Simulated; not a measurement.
Write an input for a full relaxation of cell and atoms of TlBiTe2 with PBE (scalar-relativistic), a cutoff of 420 eV (density cutoff 4 times that), a Γ-centred 6×6×6 mesh and Gaussian smearing of 0.05 eV, without spin polarisation. Stop at forces under 0.03 eV/Å and stress under 0.3 GPa, or after 60 steps. Forces, stress and eigenvalues are wanted. The structure:
```
Tl Bi Te
1.0
     2.2227775110    1.2833211943    8.0695305722
    -2.2227775110    1.2833211943    8.0695305722
     0.0000000000   -2.5666423887    8.0695305722
Tl Bi Te
1 1 2
Direct
  0.5000000000 0.5000000000 0.5000000000
  0.0000000000 0.0000000000 0.0000000000
  0.2667000000 0.2667000000 0.2667000000
  0.7333000000 0.7333000000 0.7333000000
```

```yaml
crystal:
  lattice:
    - [2.222777511, 1.2833211943, 8.0695305722]
    - [-2.222777511, 1.2833211943, 8.0695305722]
    - [0.0, -2.5666423887, 8.0695305722]
  atoms:
    - { symbol: Tl, position: [0.5, 0.5, 0.5] }
    - { symbol: Bi, position: [0.0, 0.0, 0.0] }
    - { symbol: Te, position: [0.2667, 0.2667, 0.2667] }
    - { symbol: Te, position: [0.7333, 0.7333, 0.7333] }
basis:
  ecutwfc: 420
  ecutrho_ratio: 4
kpoints:
  mp_grid: { grid: [6, 6, 6] }
hamiltonian:
  xc: pbe
scf:
  occupations: { method: gaussian, width: 0.05 }
output:
  forces: true
  stress: true
  eigenvalues: true
relax:
  f_tol: 0.03
  max_steps: 60
  cell: { stress_tol: 0.3 }
```

Launched as:
```sh
dft run input.yaml --threads 4 --pin off --max-ram 7168MiB --backend cpu --events-out ev --progress --plain --runs-dir out
```

Run as written, it has 60 valence electrons, 2823 plane waves at Γ (in the final cell), 12 symmetry operations and 32 irreducible k-points; it took 33 SCF iterations in all. Cost: 14 s on 4 threads of Arm Neoverse V2, on a shared host, peak memory 0.56 GiB.

The start was a prototype's sites filled with these elements; the Crystallography Open Database holds the compound in this structure.
